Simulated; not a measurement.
## Dielectric response of CaO (001) films

Wanted: ε of rocksalt CaO (001) by finite fields on slabs, and the band edges against the vacuum where run.

Method: plane-wave DFT, PBE, built-in PAW, in the first sound run; inputs show where later runs differ.

This is a report of a sequence of runs, with the program logs left out and the cost of each run kept.

### 1. The system as given

The cell holds 6 atoms: 3 Ca and 3 O. Its edges and angles: a = 3.401 Å, b = 3.401 Å, c = 22.810 Å, α = 90.0°, β = 90.0°, γ = 90.0°. It derives from CaO (rocksalt CaO). Vacuum lies along c.

### 2. Relaxation, 6 atoms, units 3

The structure is relaxed first, because levels and dipoles at a surface follow the positions of the outer atoms.

Input file input.yaml:

```yaml
crystal:
  lattice:
    - [3.40118362, 0.0, 0.0]
    - [0.0, 3.40118362, 0.0]
    - [0.0, 0.0, 22.81]
  atoms:
    - { symbol: Ca, position: [0.5, 0.5, 0.3945637878] }
    - { symbol: O, position: [0.0, 0.0, 0.3945637878] }
    - { symbol: Ca, position: [0.0, 0.0, 0.5] }
    - { symbol: O, position: [0.5, 0.5, 0.5] }
    - { symbol: Ca, position: [0.5, 0.5, 0.6054362122] }
    - { symbol: O, position: [0.0, 0.0, 0.6054362122] }
kpoints:
  mp_grid: { grid: [8, 8, 1] }
hamiltonian:
  xc: pbe
scf:
  occupations: { method: fixed }
  convergence: { dr2_threshold: 1.0e-09 }
efield:
  axis: 3
  dipole_correction: true
  ramp_position: 0.97
  ramp_width: 0.06
relax:
  f_tol: 0.003
  max_steps: 100
output:
  write_potential: true
  write_density: true
  volumetric_format: npy
```

Command:

```console
$ dft run input.yaml --threads 4 --pin off --max-ram 16384MiB --backend cpu --events-out ev --progress --plain --runs-dir out
```

It took 6.4 s on 4 threads of Arm Neoverse V2, shared host; peak memory 0.51 GiB.

The steps of the relaxation:

```csv
step,energy less that of the first step (eV),largest force component (eV/Å)
1,0.0000,0.1552
2,-0.0036,0.1163
3,-0.0050,0.0025
```

Forces are held to the 8 operations that the program found; a distortion that breaks them can't arise in this run.

The atoms that moved most (Å):

```csv
atom,dx,dy,dz,length
O6,0.000,0.000,-0.033,0.033
O2,0.000,0.000,0.033,0.033
Ca1,0.000,0.000,0.020,0.020
Ca5,0.000,0.000,-0.020,0.020
```

The relaxed structure:

```xyz
6
Lattice="3.4012 0.0000 0.0000 0.0000 3.4012 0.0000 0.0000 0.0000 22.8100" Properties=species:S:1:pos:R:3
Ca    1.7006    1.7006    9.0198
O     0.0000    0.0000    9.0332
Ca    0.0000    0.0000   11.4050
O     1.7006    1.7006   11.4050
Ca    1.7006    1.7006   13.7902
O     0.0000    0.0000   13.7768
```

Read from the output:

```
gap on the k-mesh             : 2.821 eV
dipole along the normal       : 5.51e-7 e·Å
ionisation energy, upper face : 4.035 eV
electron affinity, upper face : 1.214 eV
```

Running mean over 2.405 Å of the planar mean; the ramp of the sawtooth is left out. The electron's electrostatic potential energy less the highest filled level by z:

```csv
z (Å),electron's electrostatic potential energy less the highest filled level (eV)
3,4.04
4,4.03
5,4.03
6,3.99
7,3.55
8,-1.22
9,-3.87
10,-4.10
11,-3.98
12,-4.02
13,-4.07
14,-3.77
15,0.0384
16,3.74
17,4.01
18,4.03
19,4.04
```

The relaxation took 3 steps and lowered the energy by 0.0050 eV; the largest force on the free atoms ends at 0.0025 eV/Å.

The gap is 2.82 eV, with the valence edge 4.04 eV and the conduction edge 1.21 eV under the upper vacuum level.

### 3. Single point on the relaxed film, 6 atoms, units 3

The film was relaxed beforehand; a single point on the relaxed positions gives its levels and potential.

input.yaml, the sections that differ from step 2:

```yaml
crystal:
  lattice:
    - [3.40118362, 0.0, 0.0]
    - [0.0, 3.40118362, 0.0]
    - [0.0, 0.0, 22.81]
  atoms:
    - { symbol: Ca, position: [0.5, 0.5, 0.3954338368] }
    - { symbol: O, position: [0.0, 0.0, 0.3960209749] }
    - { symbol: Ca, position: [0.0, 0.0, 0.500000002] }
    - { symbol: O, position: [0.5, 0.5, 0.4999999943] }
    - { symbol: Ca, position: [0.5, 0.5, 0.6045661685] }
    - { symbol: O, position: [0.0, 0.0, 0.6039790236] }
output:
  eigenvalues: true
  write_potential: true
  write_density: true
  volumetric_format: npy
# kpoints, hamiltonian, scf, efield: as in step 2
# relax: removed
```

Run time: 2.8 s. Hardware: 4 threads; peak memory 0.52 GiB.

Read from the output:

```yaml
dipole_along_the_normal: -2.32e-6 e·Å
```

Running mean over 2.405 Å of the planar mean; the ramp of the sawtooth is left out. Table of electron's electrostatic potential energy less the highest filled level by z:

```csv
z (Å),electron's electrostatic potential energy less the highest filled level (eV)
3.0,4.04
3.5,4.04
4.0,4.03
4.5,4.03
5.0,4.03
5.5,4.02
6.0,3.99
6.5,3.90
7.0,3.55
7.5,1.97
8.0,-1.22
8.5,-3.36
9.0,-3.87
9.5,-3.99
10.0,-4.10
10.5,-4.09
11.0,-3.98
11.5,-3.97
12.0,-4.02
12.5,-4.12
13.0,-4.07
13.5,-3.95
14.0,-3.77
14.5,-2.81
15.0,0.0384
15.5,2.82
16.0,3.74
16.5,3.95
17.0,4.01
17.5,4.03
18.0,4.03
18.5,4.03
19.0,4.04
19.5,4.04
```

The gap is 2.82 eV, with the valence edge 4.04 eV and the conduction edge 1.21 eV under the upper vacuum level.

### 4. Atoms held, 6 atoms, units 3, field 0.05 V/Å

A sawtooth potential applies the field, turning back in the middle of the vacuum. With the dipole correction the typed value is the field outside the slab. The induced dipole is small, so the SCF threshold is tight.

input.yaml, as its differences from that of step 3:

```diff
@@ -18,3 +18,3 @@
   occupations: { method: fixed }
-  convergence: { dr2_threshold: 1.0e-09 }
+  convergence: { dr2_threshold: 1.0e-10 }
 efield:
@@ -24,4 +24,4 @@
   ramp_width: 0.06
+  amplitude: 0.05
 output:
-  eigenvalues: true
   write_potential: true
```

Wall time 3.5 s (4 threads); peak memory 0.51 GiB; 14 s of CPU time.

Read from the output:

```
gap on the k-mesh       : 2.784 eV
dipole along the normal : 0.02008 e·Å
```

The dipole is 0.0201 e·Å, and the gap on the mesh 2.784 eV.

### 5. Atoms held, 6 atoms, units 3, field -0.05 V/Å

input.yaml, as its differences from that of step 4:

```diff
@@ -24,3 +24,3 @@
   ramp_width: 0.06
-  amplitude: 0.05
+  amplitude: -0.05
 output:
```

Elapsed: 3.5 s, on 4 threads; peak memory 0.51 GiB.

The dipole is -0.0201 e·Å, and the gap on the mesh 2.784 eV.

### 6. Response with the atoms held, 6 atoms, units 3

This step: plane-wave DFT, PBE, built-in PAW; response to a field along the normal, atoms held.

The two fields give this film's response with the atoms held: the electronic part.

This step gave:

- equivalent conductor thickness p/(ε₀AE): 6.283 Å
- distance between the outer atoms: 4.770 Å
- thickness: 7.215 Å

Local field over the applied field, running mean. From the potentials at -0.05 and 0.05 V/Å; running mean over 2.405 Å, taken twice. Local field over applied field against z:

```csv
z (Å),local field over applied field
4.13,0.995
4.56,0.990
4.99,0.980
5.27,0.968
5.70,0.939
6.13,0.891
6.56,0.818
6.84,0.757
7.27,0.650
7.70,0.534
8.13,0.425
8.41,0.363
8.84,0.292
9.27,0.246
9.69,0.227
9.98,0.224
10.41,0.227
10.83,0.231
11.26,0.233
11.55,0.233
11.98,0.231
12.40,0.227
12.83,0.224
13.12,0.227
13.54,0.246
13.97,0.292
14.40,0.363
14.68,0.425
15.11,0.534
15.54,0.650
15.97,0.757
16.25,0.818
16.68,0.891
17.11,0.939
17.54,0.968
17.82,0.980
18.25,0.990
18.68,0.995
```

The induced electron density oscillates, so the rows of the table below give means over 0.5 Å (shorter at the two ends). Its distinct maxima (Å: e/Å³ per V/Å): 8.13: 0.00325, 9.12: 0.00124, 10.83: 0.00252, 13.12: 0.00278, 13.97: 2.8e-4. Distinct minima: 8.84: -2.8e-4, 9.69: -0.00278, 11.98: -0.00252, 13.69: -0.00124, 14.68: -0.00325.

Electrons, planar mean, per unit field. The induced electron density by z; means over each step:

z (Å), induced electron density (e/Å³ per V/Å) and a bar from the least value:
```
      4.5    0.00002 ###############
      5.0    0.00006 ###############
      5.5    0.00015 ###############
      6.0    0.00033 ################
      6.5    0.00072 ##################
      7.0    0.00140 #####################
      7.5    0.00241 ##########################
      8.0    0.00314 ##############################
      8.5    0.00146 ######################
      9.0    0.00049 #################
      9.5   -0.00189 #####
     10.0   -0.00147 #######
     10.5    0.00142 ######################
     11.0    0.00140 #####################
     11.5   -0.00018 ##############
     12.0   -0.00207 ####
     12.5   -0.00031 #############
     13.0    0.00223 ##########################
     13.5    0.00059 #################
     14.0   -0.00031 #############
     14.5   -0.00256 ##
     15.0   -0.00298 
     15.5   -0.00200 #####
     16.0   -0.00111 #########
     16.5   -0.00053 ############
     17.0   -0.00025 #############
     17.5   -0.00010 ##############
     18.0   -0.00004 ##############
     18.5   -0.00002 ###############
```

By hand: between -0.05 and 0.05 V/Å the dipole changes by 0.04017 e·Å, a slope of 0.4017 e·Å²/V. A perfect conductor of thickness t has p = ε₀AEt, so t = 180.95 × 0.4017 / 11.568 = 6.28 Å (e/ε₀ = 180.95 V·Å, A in Å²).

The induced dipole is that of a conductor 6.28 Å thick.

### 7. Relaxing in the field, 6 atoms, field 0.05 V/Å

This step: plane-wave DFT, PBE, built-in PAW.

Now the atoms may follow the field. A weak field makes forces of meV/Å to tens of meV/Å, so the force tolerance is set well below the usual one.

input.yaml, as its differences from that of step 5:

```diff
@@ -24,3 +24,6 @@
   ramp_width: 0.06
-  amplitude: -0.05
+  amplitude: 0.05
+relax:
+  f_tol: 0.0006
+  max_steps: 70
 output:
```

Run time: 7.8 s. Hardware: 4 threads; peak memory 0.5 GiB.

Hardly anything moved in the relaxation; the energy changed by under 0.2 meV an atom.

Read from the output:

```
gap on the k-mesh       : 2.806 eV
dipole along the normal : 0.02497 e·Å
```

The relaxation took 4 steps and lowered the energy by 1.2e-4 eV; the largest force on the free atoms ends at 4.3e-4 eV/Å.

The dipole is 0.0250 e·Å, and the gap on the mesh 2.806 eV.

### 8. Field on, atoms free, 6 atoms, field -0.05 V/Å

The opposite sign, again from the field-free geometry; the difference of the two cancels what relaxes without a field.

input.yaml, as its differences from that of step 7:

```diff
@@ -24,3 +24,3 @@
   ramp_width: 0.06
-  amplitude: 0.05
+  amplitude: -0.05
 relax:
```

Wall time 7.9 s (4 threads); peak memory 0.5 GiB; 30 s of CPU time.

Hardly anything moved in the relaxation; the energy changed by under 0.2 meV an atom.

The relaxation took 4 steps and lowered the energy by 1.2e-4 eV; the largest force on the free atoms ends at 4.3e-4 eV/Å.

The dipole is -0.0250 e·Å, and the gap on the mesh 2.806 eV.

### 9. Response with the atoms relaxed, 6 atoms, units 3

This step: plane-wave DFT, PBE, built-in PAW; response to a field along the normal, atoms relaxed.

The two relaxed runs give the static response.

This step gave:

```yaml
equivalent_conductor_thickness_p_eps_0ae: 7.811 Å
distance_between_the_outer_atoms: 4.771 Å
```

Local field over the applied field, running mean. From the potentials at -0.05 and 0.05 V/Å; running mean over 2.405 Å, taken twice. The local field over applied field by z:

z (Å), local field over applied field and a bar from the least value:
```
      4.5      0.993 ##############################
      5.0      0.983 ##############################
      5.5      0.963 #############################
      6.0      0.924 ############################
      6.5      0.834 #########################
      7.0      0.693 #####################
      7.5      0.505 ###############
      8.0      0.307 ##########
      8.5      0.135 ####
      9.0      0.032 #
      9.5     -0.012 
     10.0      0.006 #
     10.5      0.047 ##
     11.0      0.072 ##
     11.5      0.074 ###
     12.0      0.067 ##
     12.5      0.031 #
     13.0     -0.008 
     13.5     -0.002 
     14.0      0.064 ##
     14.5      0.193 ######
     15.0      0.381 ############
     15.5      0.581 ##################
     16.0      0.752 #######################
     16.5      0.875 ##########################
     17.0      0.943 ############################
     17.5      0.972 #############################
     18.0      0.988 ##############################
     18.5      0.995 ##############################
```

The induced dipole is that of a conductor 7.81 Å thick.

### 10. Relaxation, 8 atoms, units 4

This step: plane-wave DFT, PBE, built-in PAW.

System of this step: CaO (001), 4 units. The cell holds 8 atoms: 4 Ca and 4 O. Its edges and angles: a = 3.401 Å, b = 3.401 Å, c = 25.215 Å, α = 90.0°, β = 90.0°, γ = 90.0°. It derives from CaO (rocksalt CaO). Vacuum lies along c.

The next thickness, treated alike, so that differences show the interior and the faces cancel.

Input file input.yaml:

```yaml
crystal:
  lattice:
    - [3.40118362, 0.0, 0.0]
    - [0.0, 3.40118362, 0.0]
    - [0.0, 0.0, 25.215]
  atoms:
    - { symbol: Ca, position: [0.5, 0.5, 0.3569303986] }
    - { symbol: O, position: [0.0, 0.0, 0.3569303986] }
    - { symbol: Ca, position: [0.0, 0.0, 0.4523101329] }
    - { symbol: O, position: [0.5, 0.5, 0.4523101329] }
    - { symbol: Ca, position: [0.5, 0.5, 0.5476898671] }
    - { symbol: O, position: [0.0, 0.0, 0.5476898671] }
    - { symbol: Ca, position: [0.0, 0.0, 0.6430696014] }
    - { symbol: O, position: [0.5, 0.5, 0.6430696014] }
kpoints:
  mp_grid: { grid: [8, 8, 1] }
hamiltonian:
  xc: pbe
scf:
  occupations: { method: fixed }
  convergence: { dr2_threshold: 1.0e-09 }
efield:
  axis: 3
  dipole_correction: true
  ramp_position: 0.97
  ramp_width: 0.06
relax:
  f_tol: 0.003
  max_steps: 100
output:
  write_potential: true
  write_density: true
  volumetric_format: npy
```

It took 13 s on 4 threads; peak memory 0.61 GiB; 52 s of CPU time.

Step by step:

```csv
step,energy less that of the first step (eV),largest force component (eV/Å)
1,0.0000,0.1734
2,0.0005,0.2371
3,-0.0093,0.0558
4,-0.0101,0.0175
5,-0.0101,0.0015
```

Relaxation step 2 was tried and not accepted.

The run keeps the 8 symmetry operations that the program found, so distortions that break them were not tested.

The atoms that moved most (Å):

```csv
atom,dx,dy,dz,length
O2,0.000,0.000,0.030,0.030
O8,0.000,0.000,-0.030,0.030
O6,0.000,0.000,0.023,0.023
O4,0.000,0.000,-0.023,0.023
Ca7,0.000,0.000,-0.011,0.011
Ca1,0.000,0.000,0.011,0.011
Ca3,0.000,0.000,-0.010,0.010
Ca5,0.000,0.000,0.010,0.010
```

The relaxation took 5 steps and lowered the energy by 0.010 eV; the largest force on the free atoms ends at 0.0015 eV/Å.

The gap is 2.89 eV, with the valence edge 4.03 eV and the conduction edge 1.14 eV under the upper vacuum level.

### 11. Single point on the relaxed film, 8 atoms, units 4

input.yaml, the sections that differ from step 10:

```yaml
crystal:
  lattice:
    - [3.40118362, 0.0, 0.0]
    - [0.0, 3.40118362, 0.0]
    - [0.0, 0.0, 25.215]
  atoms:
    - { symbol: Ca, position: [0.5, 0.5, 0.3573664737] }
    - { symbol: O, position: [0.0, 0.0, 0.3581334664] }
    - { symbol: Ca, position: [0.0, 0.0, 0.4519007386] }
    - { symbol: O, position: [0.5, 0.5, 0.4514143124] }
    - { symbol: Ca, position: [0.5, 0.5, 0.5480992588] }
    - { symbol: O, position: [0.0, 0.0, 0.5485856905] }
    - { symbol: Ca, position: [0.0, 0.0, 0.6426335252] }
    - { symbol: O, position: [0.5, 0.5, 0.6418665345] }
output:
  eigenvalues: true
  write_potential: true
  write_density: true
  volumetric_format: npy
  elf: true
# kpoints, hamiltonian, scf, efield: as in step 10
# relax: removed
```

Elapsed: 4.3 s, on 4 threads; peak memory 0.64 GiB.

The gap is 2.89 eV, with the valence edge 4.03 eV and the conduction edge 1.14 eV under the upper vacuum level.

### 12. Single point, 8 atoms, units 4, field 0.05 V/Å

input.yaml, as its differences from that of step 11:

```diff
@@ -20,3 +20,3 @@
   occupations: { method: fixed }
-  convergence: { dr2_threshold: 1.0e-09 }
+  convergence: { dr2_threshold: 1.0e-10 }
 efield:
@@ -26,4 +26,4 @@
   ramp_width: 0.06
+  amplitude: 0.05
 output:
-  eigenvalues: true
   write_potential: true
@@ -31,2 +31 @@
   volumetric_format: npy
-  elf: true
```

Elapsed: 5.3 s, on 4 threads; peak memory 0.62 GiB.

The dipole is 0.0258 e·Å, and the gap on the mesh 2.804 eV.

### 13. Single point, 8 atoms, units 4, field -0.05 V/Å

input.yaml, as its differences from that of step 12:

```diff
@@ -26,3 +26,3 @@
   ramp_width: 0.06
-  amplitude: 0.05
+  amplitude: -0.05
 output:
```

It took 5.3 s on 4 threads; peak memory 0.62 GiB; 21 s of CPU time.

The dipole is -0.0258 e·Å, and the gap on the mesh 2.804 eV.

### 14. Response with the atoms held, 8 atoms, units 4

This step: plane-wave DFT, PBE, built-in PAW; response to a field along the normal, atoms held.

Local field over the applied field, running mean. From the potentials at -0.05 and 0.05 V/Å; running mean over 2.405 Å, taken twice. The local field over applied field by z:

z (Å), local field over applied field and a bar from the least value:
```
      4.5      0.991 ##############################
      5.0      0.979 #############################
      5.5      0.954 ############################
      6.0      0.907 ###########################
      6.5      0.828 ########################
      7.0      0.718 ###################
      7.5      0.586 ##############
      8.0      0.454 #########
      8.5      0.344 #####
      9.0      0.270 ##
      9.5      0.231 
     10.0      0.222 
     10.5      0.229 
     11.0      0.240 #
     11.5      0.250 #
     12.0      0.258 #
     12.5      0.262 ##
     13.0      0.260 #
     13.5      0.254 #
     14.0      0.244 #
     14.5      0.234 
     15.0      0.224 
     15.5      0.224 
     16.0      0.249 #
     16.5      0.308 ###
     17.0      0.403 #######
     17.5      0.528 ############
     18.0      0.663 #################
     18.5      0.784 ######################
     19.0      0.877 #########################
     19.5      0.937 ############################
     20.0      0.970 #############################
     20.5      0.987 ##############################
     21.0      0.995 ##############################
```

The induced dipole is that of a conductor 8.07 Å thick.

### 15. Relaxation, 10 atoms, units 5

This step: plane-wave DFT, PBE, built-in PAW.

System of this step: CaO (001), 5 units. The cell holds 10 atoms: 5 Ca and 5 O. Its edges and angles: a = 3.401 Å, b = 3.401 Å, c = 27.620 Å, α = 90.0°, β = 90.0°, γ = 90.0°. It derives from CaO (rocksalt CaO). Vacuum lies along c.

Input file input.yaml:

```yaml
crystal:
  lattice:
    - [3.40118362, 0.0, 0.0]
    - [0.0, 3.40118362, 0.0]
    - [0.0, 0.0, 27.62]
  atoms:
    - { symbol: Ca, position: [0.5, 0.5, 0.3258508327] }
    - { symbol: O, position: [0.0, 0.0, 0.3258508327] }
    - { symbol: Ca, position: [0.0, 0.0, 0.4129254164] }
    - { symbol: O, position: [0.5, 0.5, 0.4129254164] }
    - { symbol: Ca, position: [0.5, 0.5, 0.5] }
    - { symbol: O, position: [0.0, 0.0, 0.5] }
    - { symbol: Ca, position: [0.0, 0.0, 0.5870745836] }
    - { symbol: O, position: [0.5, 0.5, 0.5870745836] }
    - { symbol: Ca, position: [0.5, 0.5, 0.6741491673] }
    - { symbol: O, position: [0.0, 0.0, 0.6741491673] }
kpoints:
  mp_grid: { grid: [8, 8, 1] }
hamiltonian:
  xc: pbe
scf:
  occupations: { method: fixed }
  convergence: { dr2_threshold: 1.0e-09 }
efield:
  axis: 3
  dipole_correction: true
  ramp_position: 0.97
  ramp_width: 0.06
relax:
  f_tol: 0.003
  max_steps: 100
output:
  write_potential: true
  write_density: true
  volumetric_format: npy
```

Elapsed: 16 s, on 4 threads; peak memory 0.7 GiB.

The steps of the relaxation:

```csv
step,energy less that of the first step (eV),largest force component (eV/Å)
1,0.0000,0.1716
2,-0.0049,0.1859
3,-0.0097,0.0350
4,-0.0098,0.0025
```

The run keeps the 8 symmetry operations that the program found, so distortions that break them were not tested.

The atoms that moved most (Å):

```csv
atom,dx,dy,dz,length
O4,0.000,0.000,-0.027,0.027
O8,0.000,0.000,0.027,0.027
O10,0.000,0.000,-0.021,0.021
O2,0.000,0.000,0.021,0.021
Ca7,0.000,0.000,0.019,0.019
Ca3,0.000,0.000,-0.019,0.019
```

The relaxation took 4 steps and lowered the energy by 0.0098 eV; the largest force on the free atoms ends at 0.0025 eV/Å.

The gap is 2.94 eV, with the valence edge 4.05 eV and the conduction edge 1.11 eV under the upper vacuum level.

(Part 1 of 3 ends here.)

[Long decimals in the printed logs are rounded to 6 places.]

[Logs are printed without paths, hosts, clocks, repeated set-up lines and the standing remarks that a program may print on its own settings, such as how far it seeks lower states.]

[Hosts, paths, dates, database ids (printed as entryN), source tags and the programs' standing remarks are cut or masked in the printed files.]

[Maps of the electrostatic potential energy from the program leave out the sawtooth potential of an applied field or a dipole correction, so their vacuum need not be flat; planar profiles and work functions include it.]
